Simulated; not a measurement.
Computed with DFT PBE, scalar-relativistic, plane waves, PAW, and for the lanthanide a 4f-in-core norm-conserving potential. Settings: cutoff 770 eV, Γ-centred meshes spaced at most about 0.3 Å⁻¹, and about 0.25 Å⁻¹ or finer for metals (2π included), Gaussian smearing. No spin polarisation in the final relaxations.

These are static total energies at zero pressure. All come from trial cells, and lower structures may exist.

Task: These unrelaxed guesses for ErBe3Pd are each relaxed within their symmetry. Order them by the energy at which they end, lowest first.
A.

Space group Pm-3m (No. 221). a = 3.683 Å, b = 3.683 Å, c = 3.683 Å, α = 90.00°, β = 90.00°, γ = 90.00°
```csv
atom,site,symmetry,x,y,z
Er,1b,m-3m,0.5000,0.5000,0.5000
Be,3d,4/mm.m,0.5000,0.0000,0.0000
Pd,1a,m-3m,0.0000,0.0000,0.0000
```

B.

Space group P4/mmm (No. 123). a = 3.611 Å, b = 3.611 Å, c = 5.370 Å, α = 90.00°, β = 90.00°, γ = 90.00°
```csv
atom,site,symmetry,x,y,z
Er,1d,4/mmm,0.5000,0.5000,0.5000
Be,2f,mmm.,0.5000,0.0000,0.0000
Be,1a,4/mmm,0.0000,0.0000,0.0000
Pd,1b,4/mmm,0.0000,0.0000,0.5000
```

Result: B (ends in P4/mmm, 0 meV/atom), A (ends in Pm-3m, antiperovskite type, 17 meV/atom).

Cells relaxed within their symmetry can be saddle points. Some types were kept out of the candidates beforehand, so the set may lack a known form.

The lanthanide is trivalent by construction, without f bands, f moments or other valences.

Run times: of two of the runs behind this (PBE cell relaxation; inputs of 5 atoms), the shorter needed 95 s of wall time and the longer 2.2 min, on one thread of Intel Xeon at 2.5 GHz (Skylake/Cascade Lake). Launch command: `dft run input.yaml --threads 1 --pin off --max-ram 2560MiB --backend cpu --events-out ev --progress --plain --runs-dir out`. The hosts were shared with other jobs. The program was a development build.
